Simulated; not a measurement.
## LuPd3 in the AuCu3-type structure

**The experiment.** The Crystallography Open Database holds a cell as deposited of cubic LuPd3 (space group Pm-3m), temperature not stated (1973): a = 4.029 Å, 16.35 Å³/atom.

Level of theory: DFT, PBE, scalar-relativistic, no spin polarisation; plane waves to 420 eV with PAW datasets, Γ-centred 8×8×8 mesh, 0.05 eV Gaussian smearing; PAW files: the program's generated set soft_2.

```
CELL_PARAMETERS angstrom
4.08804 0.00000 0.00000
0.00000 4.08804 0.00000
0.00000 0.00000 4.08804
ATOMIC_POSITIONS crystal
Lu 0.00000 0.00000 0.00000
Pd 0.00000 0.50000 0.50000
Pd 0.50000 0.50000 0.00000
Pd 0.50000 0.00000 0.50000
```

The start was a prototype's sites filled with these elements; the Crystallography Open Database holds the compound in this structure.

The geometry was relaxed with PBE and stays fixed; the gap of the first row includes a band path, the others are on their meshes. A negative pressure means that the level wants a smaller cell.

```csv
level,k-mesh,gap (eV),P (GPa),f electrons (Löwdin),rough cost (core-min)
PBE,8×8×8,metal,0.0,14.00,–
```

**Question.** Give the gap and the pressure for LDA (8×8×8).

**Answer.** Gap zero (metallic), pressure -12.0 GPa; cost of the order of 10 core-seconds.

**Question.** Give the gap and the pressure for PBEsol (8×8×8).

**Answer.** Gap zero (metallic), pressure -7.3 GPa; cost about 10 core-seconds.

**Question.** And under PBE with spin–orbit coupling (8×8×8): gap, pressure?

**Answer.** Gap zero (metallic), pressure -0.2 GPa; cost about 110 core-seconds.

**Question.** What do the gap and the pressure become under r²SCAN (8×8×8, 500 eV)?

**Answer.** Gap zero (metallic), pressure -4.1 GPa; cost roughly 29 core-seconds.

**Why the levels differ.**

To first order a pressure P at this geometry moves the equilibrium volume by ΔV/V ≈ P/B0, with B0 = 134 GPa from PBE's equation of state: r²SCAN −4.06/134.3 = −3.0 %, about 16.6 Å³/atom; PBEsol −7.25/134.3 = −5.4 %, about 16.2 Å³/atom; LDA −12.04/134.3 = −9.0 %, about 15.5 Å³/atom (from 17.08). These are estimates, not relaxations, and those over 6 % overshoot where the cell shrinks, since it stiffens.

The database's cell has 16.35 Å³/atom; among these estimates PBEsol comes closest, with r²SCAN about as close.

The pressures rise from LDA over PBEsol to PBE. The gradient terms favour an uneven density and so weaken the binding; PBEsol's are smaller than PBE's, and LDA has none.

**Comparison.** The computed cell (4.088 Å, 17.08 Å³/atom) differs from the database's by +4.5 % in volume, about +1.5 % in length. PBE usually overestimates volumes by a few per cent.

Pressures are a third of the stress tensor's trace; costs are rough, on shared cores (Arm Neoverse V2).
